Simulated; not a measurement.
Input and command of a plane-wave DFT calculation:

```yaml
crystal:
  lattice:
    - [5.898703888, 0.0, 0.0]
    - [0.0, 5.898703888, 0.0]
    - [0.0, 0.0, 5.898703888]
  atoms:
    - { symbol: B, position: [0.0, 0.0, 0.0] }
    - { symbol: B, position: [0.5, 0.5, 0.5] }
    - { symbol: Pb, position: [0.0, 0.5, 0.25] }
    - { symbol: Pb, position: [0.0, 0.5, 0.75] }
    - { symbol: Pb, position: [0.25, 0.0, 0.5] }
    - { symbol: Pb, position: [0.75, 0.0, 0.5] }
    - { symbol: Pb, position: [0.5, 0.75, 0.0] }
    - { symbol: Pb, position: [0.5, 0.25, 0.0] }
basis:
  ecutwfc: 500
kpoints:
  mp_grid: { grid: [6, 6, 6] }
hamiltonian:
  xc: r2scan
scf:
  occupations: { method: gaussian, width: 0.1 }
output:
  forces: true
  stress: true
  eigenvalues: true
relax:
  adjacent_minimum: "off"
  f_tol: 0.01
  max_steps: 80
  cell: { stress_tol: 0.05 }
```

```bash
dft run input.yaml --threads 1 --pin off --max-ram 2560MiB --backend cpu --events-out ev --progress --plain --runs-dir out
```

Processor: Arm Neoverse V2, 1 thread, on a host shared with other jobs.

**Question.** How long does it run, and how much memory does it take?

**Answer.** About 2.4 min on 1 thread of Arm Neoverse V2, with other jobs on the host, peak memory 0.91 GiB. It solves 54 bands at 20 k points (the mesh reduced by the symmetry that the task leaves, which can be less than the crystal's) with about 5449 plane waves (on the last cell), in 43 SCF iterations over 5 ionic steps.
